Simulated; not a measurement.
Theory: DFT PBE+D3(BJ), scalar-relativistic, plane waves, PAW. Settings: cutoff 420 eV, Γ-centred meshes spaced at most about 0.3 Å⁻¹, and about 0.25 Å⁻¹ or finer for metals (2π included), Gaussian smearing. No spin polarisation.

All energies are static (0 K, no zero-point motion).

Compare these two cells of P₂C₂O, each relaxed at this level.

1.

```cif
data_structure
_symmetry_space_group_name_H-M 'I4/mmm'
_symmetry_Int_Tables_number 139
_cell_length_a 3.6714
_cell_length_b 3.6714
_cell_length_c 6.2150
_cell_angle_alpha 90.000
_cell_angle_beta 90.000
_cell_angle_gamma 90.000
_cell_volume 83.77
loop_
_atom_site_label
_atom_site_type_symbol
_atom_site_symmetry_multiplicity
_atom_site_Wyckoff_symbol
_atom_site_fract_x
_atom_site_fract_y
_atom_site_fract_z
_atom_site_occupancy
P1 P 4 d 0.00000 0.50000 0.25000 1
C1 C 4 e 0.00000 0.00000 0.37955 1
O1 O 2 a 0.00000 0.00000 0.00000 1
```

2.

```cif
data_structure
_symmetry_space_group_name_H-M 'P-3m1'
_symmetry_Int_Tables_number 164
_cell_length_a 2.8709
_cell_length_b 2.8709
_cell_length_c 7.2415
_cell_angle_alpha 90.000
_cell_angle_beta 90.000
_cell_angle_gamma 120.000
_cell_volume 51.69
loop_
_atom_site_label
_atom_site_type_symbol
_atom_site_symmetry_multiplicity
_atom_site_Wyckoff_symbol
_atom_site_fract_x
_atom_site_fract_y
_atom_site_fract_z
_atom_site_occupancy
P1 P 2 d 0.33333 0.66667 0.21666 1
C1 C 2 d 0.33333 0.66667 0.70676 1
O1 O 1 a 0.00000 0.00000 0.00000 1
```

**Question.** Which form is favoured at zero pressure, and by what margin per atom?

**Answer.** Cell 2 is lower, by 0.33 eV/atom. Cell 1 has space group I4/mmm (No. 139), 8.4 Å³/atom and no gap on its mesh; cell 2 has space group P-3m1 (No. 164), 10.3 Å³/atom and no gap. The shortest distance is 1.50 Å (C–C) in cell 1 and 1.75 Å (P–C) in cell 2. Cell 1 holds C–C pairs (shortest 1.50 Å); in cell 2 the shortest C–C distance is 2.87 Å. Even the lower one lies +0.39 eV/atom against the reference forms of the elements (uncorrected), so neither is stable at this level. In cell 1, P is surrounded by 4 C at 2.00 Å and 4 O at 2.40 Å; C is surrounded by 1 C at 1.50 Å, 4 P at 2.00 Å, 1 O at 2.36 Å and 4 O at 2.70 Å; around O lie 2 C at 2.36 Å, 8 P at 2.40 Å and 8 C at 2.70 Å. In cell 2, around P lie 3 C at 1.75 Å and 3 O at 2.28 Å; C has 3 P at 1.75 Å; around O lie 6 P at 2.28 Å. Both come from invented guesses. Shaken at random and relaxed again, cell 2 falls into a cell with space group P1 (No. 1), 0.53 eV/atom lower and the lowest form computed, so it is a saddle point or a shallow minimum.

Cells without such a test can be saddle points. Some types were kept out of the candidates beforehand, so the set may lack a known form.
